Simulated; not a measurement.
**ZnGaAsSe: a trial structure relaxed**

Aim: relax ZnGaAsSe from this start, CaGaSiH type (P3m1, No. 156), and see where it ends.

Program: an electronic-structure code. Level of theory: DFT PBE, scalar-relativistic, plane waves, PAW. These are calculated values, not measurements.

## 1. The structure to begin with

Symmetry: P3m1, No. 156, trigonal system. Conventional cell: a = 4.610 Å, b = 4.610 Å, c = 5.366 Å, α = 90.00°, β = 90.00°, γ = 120.00°. Zn (site symmetry 3m) is surrounded by 3 Se at 2.69 Å. Ga (site symmetry 3m) has 1 Se at 1.98 Å and 3 As at 2.74 Å as nearest neighbours. As (site symmetry 3m) has 3 Ga at 2.74 Å as nearest neighbours. Se (site symmetry 3m) is surrounded by 1 Ga at 1.98 Å and 3 Zn at 2.69 Å.

Coordinates:

```xyz
4
Lattice="4.6095 0.0000 0.0000 -2.3048 3.9920 0.0000 0.0000 0.0000 5.3663" Properties=species:S:1:pos:R:3 pbc="T T T"
Zn    0.0000    2.6613    0.0000
Ga    0.0000    0.0000    2.9880
As    2.3048    1.3307    2.3274
Se    0.0000    0.0000    4.9639
```

## 2. Probe: one point at the start

File input.yaml:

```yaml
crystal:
  lattice:
    - [4.6095124896, 0.0, 0.0]
    - [-2.3047562448, 3.9919549151, 0.0]
    - [0.0, 0.0, 5.366326421]
  atoms:
    - { symbol: Zn, position: [0.3333333333, 0.6666666667, 0.0] }
    - { symbol: Ga, position: [0.0, 0.0, 0.5568] }
    - { symbol: As, position: [0.6666666667, 0.3333333333, 0.4337] }
    - { symbol: Se, position: [0.0, 0.0, 0.925] }
basis:
  ecutwfc: 420
kpoints:
  mp_grid: { grid: [6, 6, 4] }
hamiltonian:
  xc: pbe
scf:
  occupations: { method: gaussian, width: 0.1 }
  lower_state_search: "off"
output:
  forces: true
  stress: true
  eigenvalues: true
```

Run with:

```sh
> dft run input.yaml --threads 1 --pin off --max-ram 2560MiB --backend cpu --events-out ev --progress --plain --runs-dir out
```

The program printed, cut to the lines that bear on the results:

```text
[...]
SCF converged after 7 iterations
Free energy (F): -17425.372091 eV
[...]
E sigma→0 (E₀):  -17425.369653 eV
Entropy (-TS):   -0.004876 eV (-1.219 meV/atom)
Fermi energy:    6.999032 eV
[...]
--- Forces (eV/Å), atoms counted from 1 ---
  atom   1  Zn     0.00000000     0.00000000     0.35459797
  atom   2  Ga     0.00000000    -0.00000000    -9.04520151
  atom   3  As     0.00000000     0.00000000    -0.34305153
  atom   4  Se    -0.00000000     0.00000000     9.03371008
[...]
--- Stress (GPa, compression-positive) ---
       -9.213195      -0.000000       0.000000
       -0.000000      -9.213195      -0.000000
        0.000000      -0.000000      31.642758
  P = ⅓ Tr σ = 4.4055 GPa (44.055 kbar)
--- Band table (eV; the first three rows and the last of 24) ---
[...]
```

Wall time 6.9 s (1 thread of Arm Neoverse V2, shared host); peak memory 0.38 GiB.

The probe gives pressure 4.4 GPa, largest force 9.05 eV/Å, gap on this mesh none (metal). With stress or forces this large, a rough relaxation on a coarse mesh goes ahead of the careful one.

## 3. A loose first relaxation

Edit input.yaml of step 2 so:

```diff
@@ -23 +23,6 @@
   eigenvalues: true
+relax:
+  adjacent_minimum: "off"
+  f_tol: 0.04
+  max_steps: 70
+  cell: { stress_tol: 0.4 }
```

Run with:

```sh
> dft run input.yaml --threads 1 --pin off --max-ram 2560MiB --backend cpu --events-out ev --progress --plain --runs-dir out
```

The program printed:

```text
Warning: RAYON_NUM_THREADS=1 ignored (pool sized by the plan → 1); use --threads N
Engine: dft, aarch64-unknown-linux-gnu
Pseudopotentials: kind: paw
Pseudopotential: Zn, paw, valence charge 12, recommended cutoff 420 eV (normal), Zn.paw
Pseudopotential: Ga, paw, valence charge 13, recommended cutoff 420 eV (normal), Ga.paw
Pseudopotential: As, paw, valence charge 15, recommended cutoff 420 eV (normal), As.paw
Pseudopotential: Se, paw, valence charge 16, recommended cutoff 420 eV (normal), Se.paw
Functional definition: PBE
  parameter kappa = 0.804
  parameter beta = 0.06672455060314922
  exchange = pbe_x(kappa = kappa, mu = beta*pi^2/3)
  correlation = pbe_c(beta = beta)
Crystal: 4 atoms, lattice volume = 98.746 Å³
Basis set: ecut = 420 eV, 1919 PW (Γ), exchange–correlation on 64×64×72 points (8 copies of the dense FFT grid, shifted against one another)
Bands: 34, of which v1, the nominal top of the filled ones, is band 28 counted from 1 (27 counted from 0)
Symmetry: 6 space group operations
Space group: P3m1 (ITA 156), of the structure as read, at distance tolerance 4.6e-5 Å
k-points: 24 of 144 (time reversal used)
Non-local potential: Zn, projectors of the file, l = 0: 2, l = 1: 2, l = 2: 3, l = 3: 1
Non-local potential: Ga, projectors of the file, l = 0: 2, l = 1: 2, l = 2: 3, l = 3: 1
Non-local potential: As, projectors of the file, l = 0: 2, l = 1: 2, l = 2: 3, l = 3: 1
Non-local potential: Se, projectors of the file, l = 0: 2, l = 1: 2, l = 2: 3, l = 3: 1
PAW form: soft (Blöchl's): semilocal exchange-correlation on the pseudo side does not see the compensation charge
PAW one-centre angular grid: Zn, 590 points (default); XC on 64 Gauss nodes
PAW one-centre angular grid: Ga, 590 points (default); XC on 64 Gauss nodes
PAW one-centre angular grid: As, 590 points (default); XC on 64 Gauss nodes
PAW one-centre angular grid: Se, 590 points (default); XC on 64 Gauss nodes
Initial density: superposition of atomic densities (neutral atoms: chi_scale 0, normalization atom), corrected by the library's trained network
Initial wavefunctions: pseudopotential atomic-orbital guess
Functional: x = pbe(κ = 0.804, μ = 0.2195149727645171), c = pbe(β = 0.06672455060314922)
SCF iter   1: F=—  HF=-17425.372297 eV  |F-HF|=—  |Δ(HF+E_count)|=         —  Δρ=2.26e-3  dr2=8.47e-3  ethr=1.77e-3  ⟨swp⟩=5.8  Hψ=3117  notcnv=0
preconditioner: auto → LDOS  [insulator: Δε(μ)=0.166 eV  Ē_g=12.126 eV  σ=0.100 eV  W_gap=0.76  n_scr=22 (ndim 8)  ℏωp=22.4 eV  f_vac=0.043  D(μ)=0.97/eV (n_scr^D=2)  ε∞_Penn≈4.4  β→1.0]
SCF iter   2: F=—  HF=-17425.372693 eV  |F-HF|=—  |Δ(HF+E_count)|=   3.96e-4  Δρ=1.12e-3  dr2=2.00e-3  ethr=1.51e-5  ⟨swp⟩=2.0  Hψ=1442  notcnv=0  defer=1
SCF iter   3: F=—  HF=-17425.372354 eV  |F-HF|=—  |Δ(HF+E_count)|=   3.39e-4  Δρ=8.02e-4  dr2=5.67e-4  ethr=3.57e-6  ⟨swp⟩=2.2  Hψ=1167  notcnv=0  defer=1
SCF iter   4: F=—  HF=-17425.372088 eV  |F-HF|=—  |Δ(HF+E_count)|=   2.66e-4  Δρ=1.62e-4  dr2=3.35e-5  ethr=1.01e-6  ⟨swp⟩=2.0  Hψ=1136  notcnv=0  defer=1
SCF iter   5: F=—  HF=-17425.372090 eV  |F-HF|=—  |Δ(HF+E_count)|=   2.41e-6  Δρ=4.02e-5  dr2=1.88e-6  ethr=5.97e-8  ⟨swp⟩=2.0  Hψ=1074  notcnv=0  defer=1
SCF iter   6: F=—  HF=-17425.372091 eV  |F-HF|=—  |Δ(HF+E_count)|=   6.40e-7  Δρ=1.79e-5  dr2=3.56e-7  ethr=3.35e-9  ⟨swp⟩=2.0  Hψ=1292  notcnv=0  defer=1
SCF iter   7: F=-17425.372091 eV  HF=-17425.372091 eV  |F-HF|=2.78e-8  |Δ(HF+E_count)|=   1.37e-7  Δρ=5.60e-6  dr2=2.42e-8  ethr=1.79e-10  ⟨swp⟩=8.0  Hψ=3586  notcnv=0
SCF 1 converged in 7 iterations: F = -17425.372091 eV  dr2 = 2.42e-8
relax step   1: F+E_penalty+E_count = -17425.37209126 eV  Δ(F+E_penalty+E_count) = +0.000e0 eV  max|allowed force component| = 9.045e0 eV/Å  Δτ_max = 0.0000 Å  P = +4.405 GPa  Ω = 98.746 Å³  (7 SCF iters, dr2 threshold 1.00e-7 eV, accepted)
Crystal: 4 atoms, lattice volume = 92.742 Å³
Basis set: ecut = 420 eV, 1825 PW (Γ), exchange–correlation on 64×64×72 points (8 copies of the dense FFT grid, shifted against one another)
Initial density: handed on by an earlier stage of this run
Initial wavefunctions: those handed on with the density
iter 1 solved again at ethr=3.52e-4 eV; its pass at ethr=3.10e-3 eV (dr2=1.97e-1 eV) is discarded
SCF iter   1: F=—  HF=-17427.685633 eV  |F-HF|=—  |Δ(HF+E_count)|=         —  Δρ=2.00e-2  dr2=1.97e-1  ethr=3.52e-4  ⟨swp⟩=1.2  Hψ=5058  notcnv=0
preconditioner: auto → Resta (q_TF=auto, 2.508 Å⁻¹)  ε∞=4.5  [insulator: Δε(μ)=0.361 eV  Ē_g=12.411 eV  σ=0.100 eV  W_gap=0.94  n_scr=22 (ndim 8)  ℏωp=23.1 eV  f_vac=0.053  D(μ)=0.42/eV (n_scr^D=0)  ε∞_Penn≈4.5]
SCF iter   2: F=—  HF=-17427.633965 eV  |F-HF|=—  |Δ(HF+E_count)|=   5.17e-2  Δρ=9.30e-3  dr2=4.15e-2  ethr=3.51e-4  ⟨swp⟩=3.6  Hψ=1536  notcnv=0
SCF iter   3: F=—  HF=-17427.627818 eV  |F-HF|=—  |Δ(HF+E_count)|=   6.15e-3  Δρ=2.14e-3  dr2=3.25e-3  ethr=7.41e-5  ⟨swp⟩=2.5  Hψ=1622  notcnv=0
SCF iter   4: F=—  HF=-17427.626894 eV  |F-HF|=—  |Δ(HF+E_count)|=   9.25e-4  Δρ=9.72e-4  dr2=8.51e-4  ethr=5.80e-6  ⟨swp⟩=2.0  Hψ=1671  notcnv=0  defer=1
SCF iter   5: F=—  HF=-17427.627197 eV  |F-HF|=—  |Δ(HF+E_count)|=   3.03e-4  Δρ=5.51e-4  dr2=2.29e-4  ethr=1.52e-6  ⟨swp⟩=2.0  Hψ=1456  notcnv=0  defer=1
SCF iter   6: F=—  HF=-17427.627095 eV  |F-HF|=—  |Δ(HF+E_count)|=   1.01e-4  Δρ=1.23e-4  dr2=2.65e-5  ethr=4.09e-7  ⟨swp⟩=2.0  Hψ=1451  notcnv=0  defer=1
SCF iter   7: F=—  HF=-17427.627126 eV  |F-HF|=—  |Δ(HF+E_count)|=   3.02e-5  Δρ=8.45e-5  dr2=7.47e-6  ethr=4.73e-8  ⟨swp⟩=2.0  Hψ=1457  notcnv=0  defer=1
SCF iter   8: F=—  HF=-17427.627124 eV  |F-HF|=—  |Δ(HF+E_count)|=   1.82e-6  Δρ=2.75e-5  dr2=1.09e-6  ethr=1.33e-8  ⟨swp⟩=2.0  Hψ=1456  notcnv=0  defer=1
SCF iter   9: F=-17427.627125 eV  HF=-17427.627125 eV  |F-HF|=3.71e-8  |Δ(HF+E_count)|=   1.40e-6  Δρ=1.02e-5  dr2=1.22e-7  ethr=7.14e-10  ⟨swp⟩=9.6  Hψ=4512  notcnv=0
SCF 2 converged in 9 iterations: F = -17427.627125 eV  dr2 = 1.22e-7
relax step   2: F+E_penalty+E_count = -17427.62712520 eV  Δ(F+E_penalty+E_count) = -2.255e0 eV  max|allowed force component| = 8.310e-1 eV/Å  Δτ_max = 0.1920 Å  P = -1.191 GPa  Ω = 92.742 Å³  energy of the carried Pulay correction = +1.541e-3 eV  (9 SCF iters, dr2 threshold 4.00e-7 eV, accepted)
Crystal: 4 atoms, lattice volume = 89.911 Å³
Basis set: ecut = 420 eV, 1705 PW (Γ), exchange–correlation on 64×64×72 points (8 copies of the dense FFT grid, shifted against one another)
iter 1 solved again at ethr=3.98e-5 eV; its pass at ethr=3.10e-3 eV (dr2=2.23e-2 eV) is discarded
SCF iter   1: F=—  HF=-17428.078112 eV  |F-HF|=—  |Δ(HF+E_count)|=         —  Δρ=4.64e-3  dr2=2.26e-2  ethr=3.98e-5  ⟨swp⟩=2.0  Hψ=5480  notcnv=0
preconditioner: auto → Resta (q_TF=auto, 2.521 Å⁻¹)  ε∞=4.5  [insulator: Δε(μ)=0.163 eV  Ē_g=12.486 eV  σ=0.100 eV  W_gap=0.60  n_scr=22 (ndim 8)  ℏωp=23.5 eV  f_vac=0.054  D(μ)=0.34/eV (n_scr^D=0)  ε∞_Penn≈4.5]
SCF iter   2: F=—  HF=-17428.073693 eV  |F-HF|=—  |Δ(HF+E_count)|=   4.42e-3  Δρ=2.47e-3  dr2=5.94e-3  ethr=3.98e-5  ⟨swp⟩=2.0  Hψ=869  notcnv=0
SCF iter   3: F=—  HF=-17428.073147 eV  |F-HF|=—  |Δ(HF+E_count)|=   5.47e-4  Δρ=6.91e-4  dr2=4.42e-4  ethr=1.06e-5  ⟨swp⟩=3.0  Hψ=1686  notcnv=0
SCF iter   4: F=—  HF=-17428.073114 eV  |F-HF|=—  |Δ(HF+E_count)|=   3.24e-5  Δρ=4.37e-4  dr2=1.58e-4  ethr=7.90e-7  ⟨swp⟩=3.0  Hψ=1482  notcnv=0
SCF iter   5: F=—  HF=-17428.073189 eV  |F-HF|=—  |Δ(HF+E_count)|=   7.43e-5  Δρ=1.80e-4  dr2=3.19e-5  ethr=2.83e-7  ⟨swp⟩=3.0  Hψ=1187  notcnv=0
SCF iter   6: F=—  HF=-17428.073192 eV  |F-HF|=—  |Δ(HF+E_count)|=   3.78e-6  Δρ=7.38e-5  dr2=8.10e-6  ethr=5.69e-8  ⟨swp⟩=2.0  Hψ=1392  notcnv=0
SCF iter   7: F=—  HF=-17428.073197 eV  |F-HF|=—  |Δ(HF+E_count)|=   4.46e-6  Δρ=2.97e-5  dr2=1.30e-6  ethr=1.45e-8  ⟨swp⟩=2.3  Hψ=1457  notcnv=0
SCF iter   8: F=-17428.073198 eV  HF=-17428.073198 eV  |F-HF|=1.00e-7  |Δ(HF+E_count)|=   1.32e-6  Δρ=1.35e-5  dr2=1.81e-7  ethr=7.14e-10  ⟨swp⟩=9.0  Hψ=4940  notcnv=0
SCF 3 converged in 8 iterations: F = -17428.073198 eV  dr2 = 1.81e-7
relax step   3: F+E_penalty+E_count = -17428.07319814 eV  Δ(F+E_penalty+E_count) = -4.461e-1 eV  max|allowed force component| = 2.673e-1 eV/Å  Δτ_max = 0.0334 Å  P = +0.273 GPa  Ω = 89.911 Å³  energy of the carried Pulay correction = +2.301e-3 eV  (8 SCF iters, dr2 threshold 4.00e-7 eV, accepted)
[... from here on, the SCF cycles and remarks between the steps are left out ...]
relax step   4: F+E_penalty+E_count = -17428.33333906 eV  Δ(F+E_penalty+E_count) = -2.601e-1 eV  max|allowed force component| = 1.452e-1 eV/Å  Δτ_max = 0.0643 Å  P = +0.499 GPa  Ω = 89.639 Å³  energy of the carried Pulay correction = +2.376e-3 eV  (10 SCF iters, dr2 threshold 4.00e-7 eV, accepted)
relax step   5: F+E_penalty+E_count = -17428.47731134 eV  Δ(F+E_penalty+E_count) = -1.440e-1 eV  max|allowed force component| = 1.207e-1 eV/Å  Δτ_max = 0.0583 Å  P = +0.248 GPa  Ω = 89.454 Å³  energy of the carried Pulay correction = +2.426e-3 eV  (8 SCF iters, dr2 threshold 4.00e-7 eV, accepted)
relax step   6: F+E_penalty+E_count = -17428.49340877 eV  Δ(F+E_penalty+E_count) = -1.610e-2 eV  max|allowed force component| = 1.198e-1 eV/Å  Δτ_max = 0.0416 Å  P = -0.229 GPa  Ω = 90.026 Å³  energy of the carried Pulay correction = +2.270e-3 eV  (7 SCF iters, dr2 threshold 4.00e-7 eV, accepted)
relax step   7: F+E_penalty+E_count = -17428.49560471 eV  Δ(F+E_penalty+E_count) = -2.196e-3 eV  max|allowed force component| = 5.433e-2 eV/Å  Δτ_max = 0.0171 Å  P = -0.007 GPa  Ω = 89.884 Å³  energy of the carried Pulay correction = +2.309e-3 eV  (7 SCF iters, dr2 threshold 4.00e-7 eV, accepted)
relax step   8: F+E_penalty+E_count = -17428.49584539 eV  Δ(F+E_penalty+E_count) = -2.407e-4 eV  max|allowed force component| = 3.549e-2 eV/Å  Δτ_max = 0.0084 Å  P = +0.051 GPa  Ω = 89.748 Å³  energy of the carried Pulay correction = +2.346e-3 eV  (7 SCF iters, dr2 threshold 1.84e-7 eV, accepted)
relax step   9: F+E_penalty+E_count = -17428.52372834 eV  Δ(F+E_penalty+E_count) = -2.788e-2 eV  max|allowed force component| = 3.518e-2 eV/Å  Δτ_max = 0.0000 Å  P = +0.538 GPa  Ω = 89.748 Å³  stress off target by 1.49e0 GPa  SCF on the basis re-selected at this cell (its energy is not comparable with the rows above)  (9 SCF iters)
relax step  10: F+E_penalty+E_count = -17428.53084418 eV  Δ(F+E_penalty+E_count) = -7.116e-3 eV  max|allowed force component| = 2.621e-2 eV/Å  Δτ_max = 0.0130 Å  P = +0.136 GPa  Ω = 90.801 Å³  energy of the carried Pulay correction = -2.762e-4 eV  (6 SCF iters, dr2 threshold 4.00e-7 eV, accepted)
iter 1 solved again at ethr=1.55e-7 eV; its pass at ethr=3.10e-3 eV (dr2=8.70e-5 eV) is discarded
SCF iter   1: F=—  HF=-17428.529655 eV  |F-HF|=—  |Δ(HF+E_count)|=         —  Δρ=2.78e-4  dr2=1.76e-6  ethr=1.55e-7  ⟨swp⟩=2.7  Hψ=4922  notcnv=0
preconditioner: auto → Resta (q_TF=auto, 2.517 Å⁻¹)  ε∞=4.5  [insulator: Δε(μ)=0.344 eV  Ē_g=12.586 eV  σ=0.100 eV  W_gap=0.98  n_scr=22 (ndim 8)  ℏωp=23.4 eV  f_vac=0.060  D(μ)=0.04/eV (n_scr^D=0)  ε∞_Penn≈4.5]
SCF iter   2: F=—  HF=-17428.530763 eV  |F-HF|=—  |Δ(HF+E_count)|=   1.11e-3  Δρ=1.41e-4  dr2=6.08e-7  ethr=3.14e-9  ⟨swp⟩=2.0  Hψ=1236  notcnv=0
SCF iter   3: F=—  HF=-17428.531139 eV  |F-HF|=—  |Δ(HF+E_count)|=   3.76e-4  Δρ=1.51e-5  dr2=6.82e-8  ethr=1.09e-9  ⟨swp⟩=2.0  Hψ=1248  notcnv=0
SCF iter   4: F=—  HF=-17428.531142 eV  |F-HF|=—  |Δ(HF+E_count)|=   2.76e-6  Δρ=4.07e-6  dr2=1.65e-8  ethr=1.22e-10  ⟨swp⟩=2.0  Hψ=1248  notcnv=0
SCF iter   5: F=—  HF=-17428.531142 eV  |F-HF|=—  |Δ(HF+E_count)|=   1.35e-8  Δρ=2.07e-6  dr2=5.69e-9  ethr=2.94e-11  ⟨swp⟩=2.0  Hψ=1066  notcnv=0
SCF iter   6: F=-17428.531142 eV  HF=-17428.531142 eV  |F-HF|=1.32e-9  |Δ(HF+E_count)|=   5.76e-9  Δρ=8.92e-7  dr2=1.25e-9  ethr=4.57e-12  ⟨swp⟩=4.0  Hψ=2742  notcnv=0
SCF 11 converged in 6 iterations: F = -17428.531142 eV  dr2 = 1.25e-9
relax step  11: F+E_penalty+E_count = -17428.53114163 eV  Δ(F+E_penalty+E_count) = -2.975e-4 eV  max|allowed force component| = 2.621e-2 eV/Å  Δτ_max = 0.0000 Å  P = +0.136 GPa  Ω = 90.801 Å³  stress off target by 3.41e-1 GPa  SCF on the basis re-selected at this cell (its energy is not comparable with the rows above)  (6 SCF iters)
basis re-selected at this cell: Δ(F+E_penalty+E_count) = -2.975e-4 eV, ΔP = -0.000 GPa vs the last step (what re-selecting the basis moved, of the pressure what is left beyond the Pulay correction that the steps carried, after the strain that the cell walked since its last selection, with what the two solves' SCF thresholds leave and, on support functions, any second-order correction that the steps lacked; it is no measure of the basis error at this ecutwfc). This SCF's stress stands 3.41e-1 GPa from its target on what of the cell is left free (relax.cell.stress_tol is 4.00e-1 GPa) and its largest allowed force component is 2.62e-2 eV/Å (relax.f_tol is 4.00e-2 eV/Å): within both
SCF converged after 6 iterations
Free energy (F): -17428.531142 eV
Harris-Foulkes:  -17428.531142 eV  (|F-HF|=1.32e-9)
Internal energy: -17428.530930 eV  (E = F + TS)
E sigma→0 (E₀):  -17428.531036 eV
Entropy (-TS):   -0.000212 eV (-0.053 meV/atom)
Fermi energy:    7.883924 eV
--- Per-component energies (eV) ---
  E_band       = -691.475631
  E_kinetic    = 466.870932
  E_local      = -8143.799433  (includes V_loc(G=0)·N_el)
  E_nonlocal   = -226.353159
  E_hartree    = 3928.544189
  E_xc         = -388.308789
  E_vxc        = -285.518359  (∫ρ·V_xc dr)
  E_paw        = -7564.701508  (= ΣΔE_a)
  E_vpaw       = -359.764638  (= ΣTr[D̂ρ^β])
  E_aug_tail   = -0.001026  (compensation charges beyond the density's cutoff)
  E_ewald      = -5500.782136
  E_smearing   = -0.000212  (= −TS)
  E_closure    = 0.000000  (closes the sum)
  Σ components = -17428.531142   (vs F -17428.531142, Δ=0.00e0)
--- Forces (eV/Å), atoms counted from 1 ---
  atom   1  Zn    -0.00000000     0.00000000     0.00104291
  atom   2  Ga    -0.00000000     0.00000000    -0.01184338
  atom   3  As     0.00000000    -0.00000000     0.02621257
  atom   4  Se     0.00000000    -0.00000000    -0.01540500
  max |Σ_I F_I| component: 7.10e-6 eV/Å
--- Stress (GPa, compression-positive) ---
        0.033232       0.000000       0.000000
        0.000000       0.033232       0.000000
        0.000000       0.000000       0.340851
  P = ⅓ Tr σ = 0.1358 GPa (1.358 kbar)
--- Band table (eV; the first three rows and the last of 24) ---
  k-point 0: bands = ["-39.9818", "-39.9729", "-39.9729", "-39.9531", "-39.9531", "-26.9827", "-26.9827", "-26.9574", "-26.9574", "-26.9507", "-6.9546", "-6.8338", "-6.8338", "-6.7826", "-6.7826", "-5.9586", "-3.4903", "0.4348", "0.4348", "0.5426", "0.7152", "0.7152", "1.8792", "6.4395", "6.4395", "7.3446", "7.7050", "7.7050", "8.0512", "9.4275", "12.2354", "12.2354", "12.5255", "13.6434"]
  k-point 1: bands = ["-39.9818", "-39.9729", "-39.9729", "-39.9531", "-39.9531", "-26.9827", "-26.9827", "-26.9574", "-26.9574", "-26.9507", "-6.9521", "-6.8339", "-6.8339", "-6.7826", "-6.7826", "-5.9194", "-3.6321", "0.4353", "0.4353", "0.5633", "0.7151", "0.7151", "2.4131", "5.7512", "6.4524", "6.4524", "7.7009", "7.7009", "9.0892", "9.7143", "12.0411", "12.0411", "12.4067", "13.6877"]
  k-point 2: bands = ["-39.9818", "-39.9729", "-39.9729", "-39.9531", "-39.9531", "-26.9827", "-26.9827", "-26.9574", "-26.9574", "-26.9507", "-6.9496", "-6.8339", "-6.8339", "-6.7826", "-6.7826", "-5.8768", "-3.7693", "0.4358", "0.4358", "0.5765", "0.7150", "0.7150", "3.4985", "4.2299", "6.4656", "6.4656", "7.6964", "7.6964", "9.4292", "9.9879", "11.8885", "11.8885", "12.6580", "13.2769"]
  k-point 23: bands = ["-39.9816", "-39.9730", "-39.9729", "-39.9529", "-39.9529", "-26.9820", "-26.9818", "-26.9577", "-26.9577", "-26.9498", "-6.9023", "-6.8960", "-6.8335", "-6.7834", "-6.7690", "-5.2430", "-1.9563", "0.5394", "0.5590", "0.6772", "0.7120", "0.8698", "1.4616", "2.4155", "3.6774", "4.1236", "5.4593", "7.5123", "9.3766", "10.1059", "12.0909", "12.6274", "14.2104", "14.4215"]
--- Relaxed structure (9 steps of the walk, 9 accepted, 2 SCFs on fresh bases) ---
  F+E_penalty+E_count = -17428.53114163 eV   max|allowed force component| = 2.621e-2 eV/Å   (the final SCF, on the basis selected at the relaxed cell)
  cell:  # Å, volume = 90.8009 Å³
    - [3.9898594292719562, -4.586353965895451e-17, -7.682741774802545e-34]
    - [-1.9949297146359781, 3.4553196232783963, 9.663139241634354e-34]
    - [-8.94413460526059e-34, 7.826117779603019e-34, 6.586341687089071]
  atoms:
    - { symbol: Zn, position: [0.33333333333333337, 0.6666666666666667, 0.05895127167637726] }
    - { symbol: Ga, position: [7.7298107659677e-34, 7.799654078421588e-34, 0.5364434719762005] }
    - { symbol: As, position: [0.6666666666666667, 0.33333333333333337, 0.397025674770728] }
    - { symbol: Se, position: [7.44198512216952e-34, -1.728789306041898e-33, 0.9230795815766948] }
```

It took 1.7 min on 1 thread of Arm Neoverse V2, shared host; peak memory 0.4 GiB.

Relaxation path:

| step | energy from step 1 (eV/cell) | largest force component (eV/Å) | pressure (GPa) | volume (Å³) |
| --- | --- | --- | --- | --- |
| 1 | 0.0000 | 9.0452 | 4.41 | 98.75 |
| 2 | -2.2550 | 0.8310 | -1.19 | 92.74 |
| 3 | -2.7011 | 0.2673 | 0.27 | 89.91 |
| 4 | -2.9612 | 0.1452 | 0.50 | 89.64 |
| 5 | -3.1052 | 0.1207 | 0.25 | 89.45 |
| 6 | -3.1213 | 0.1198 | -0.23 | 90.03 |
| 7 | -3.1235 | 0.0543 | -0.01 | 89.88 |
| 8 | -3.1238 | 0.0355 | 0.05 | 89.75 |
| 9 | -3.1516 | 0.0352 | 0.54 | 89.75 |
| 10 | -3.1588 | 0.0262 | 0.14 | 90.80 |
| 11 | -3.1591 | 0.0262 | 0.14 | 90.80 |

Step 1 is the start. Steps 9, 11 each repeat the geometry before them on a plane-wave basis chosen anew, so the energy can jump there without any move.

|  | before | after | change |
| --- | --- | --- | --- |
| a (Å) | 4.610 | 3.990 | -13.4 % |
| b (Å) | 4.610 | 3.990 | -13.4 % |
| c (Å) | 5.366 | 6.586 | +22.7 % |
| volume (Å³/atom) | 24.69 | 22.70 | -8.0 % |
| shortest distance (Å) | 1.976 | 2.471 | +25.1 % |
| space group (0.01 Å) | P3m1 | P3m1 | same |

Forces and stress were held to the start's 6 operations: a distortion of lower symmetry was not tested.

(Part 1 of 2 ends here.)
